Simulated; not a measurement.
Elements on the sites of an ideal zinc blende lattice, at a guessed lattice constant:

```
B Al As In
1.0
    -5.41939   -5.41939    0.00000
     0.00000    5.41939    5.41939
    -5.41939    5.41939   -5.41939
B Al As In
4 4 12 4
Direct
  0.00000 0.00000 0.00000
  0.33333 0.16667 0.66667
  0.50000 0.50000 0.00000
  0.00000 0.50000 0.00000
  0.66667 0.33333 0.33333
  0.16667 0.33333 0.33333
  0.66667 0.83333 0.33333
  0.16667 0.83333 0.33333
  0.33333 0.16667 0.91667
  0.83333 0.16667 0.91667
  0.66667 0.33333 0.58333
  0.16667 0.33333 0.58333
  0.50000 0.50000 0.25000
  0.00000 0.50000 0.25000
  0.33333 0.66667 0.91667
  0.83333 0.66667 0.91667
  0.66667 0.83333 0.58333
  0.16667 0.83333 0.58333
  0.50000 0.00000 0.25000
  0.00000 0.00000 0.25000
  0.50000 0.00000 0.00000
  0.83333 0.16667 0.66667
  0.83333 0.66667 0.66667
  0.33333 0.66667 0.66667
```

Cell and atoms were relaxed without symmetry on coarser meshes and computed once more. All numbers below come from an electronic-structure code, DFT r2SCAN, scalar-relativistic, plane waves, PAW.

Plane waves to 500 eV, a k mesh through Γ of 4×4×3 on the computed 24-atom cell and Gaussian smearing (0.10 eV); no spin polarisation.

The relaxation ran on 2×2×2 (shifted) and then 3×3×2 k points with a smearing of 0.1 eV, from sites shaken by 0.02 Å.

Problem. What does the relaxation give?

Solution. A volume of 21.36 Å³/atom and a gap on the mesh of 0.09 eV. It lies 0.13 eV/atom below the elements' standard states (static lattices, no corrections for gases). The atoms leave their sites by 0.23 Å (root mean square) and 0.37 Å at most, and the cell stretches by up to 0.7 % at fixed volume.

```yaml
crystal:
  lattice:
    - [-5.58088, -5.53016, -0.01706]
    - [0.01678, 5.53045, 5.58155]
    - [-5.55476, 5.48581, -5.55485]
  atoms:
    - { symbol: B, position: [0.01488, 0.01883, 0.99846] }
    - { symbol: B, position: [0.32554, 0.17476, 0.67023] }
    - { symbol: B, position: [0.48170, 0.48553, 0.99844] }
    - { symbol: B, position: [0.01122, 0.48907, 0.02158] }
    - { symbol: Al, position: [0.65959, 0.33500, 0.33249] }
    - { symbol: Al, position: [0.17213, 0.32831, 0.32077] }
    - { symbol: Al, position: [0.67295, 0.82746, 0.30836] }
    - { symbol: Al, position: [0.16536, 0.84075, 0.33245] }
    - { symbol: As, position: [0.31614, 0.18420, 0.90094] }
    - { symbol: As, position: [0.87502, 0.18755, 0.94147] }
    - { symbol: As, position: [0.61849, 0.31687, 0.58988] }
    - { symbol: As, position: [0.18785, 0.31253, 0.57242] }
    - { symbol: As, position: [0.49589, 0.49036, 0.21653] }
    - { symbol: As, position: [0.00115, 0.49920, 0.24478] }
    - { symbol: As, position: [0.31281, 0.62532, 0.94150] }
    - { symbol: As, position: [0.83357, 0.66665, 0.95197] }
    - { symbol: As, position: [0.66927, 0.83106, 0.56123] }
    - { symbol: As, position: [0.18347, 0.88185, 0.58986] }
    - { symbol: As, position: [0.50058, 0.99982, 0.26158] }
    - { symbol: As, position: [0.01008, 0.00456, 0.21653] }
    - { symbol: In, position: [0.49712, 0.00319, 0.99506] }
    - { symbol: In, position: [0.83644, 0.17405, 0.66976] }
    - { symbol: In, position: [0.83251, 0.66782, 0.68633] }
    - { symbol: In, position: [0.32627, 0.66391, 0.66979] }
```

The gap is read on a mesh, which can miss the band edges, so it can be too wide.

Cost: 2 runs of about 37 core-minutes in all (earlier runs that led there not counted), on Intel Xeon Processor @ 2.50GHz (Skylake/Cascade Lake) (shared hosts).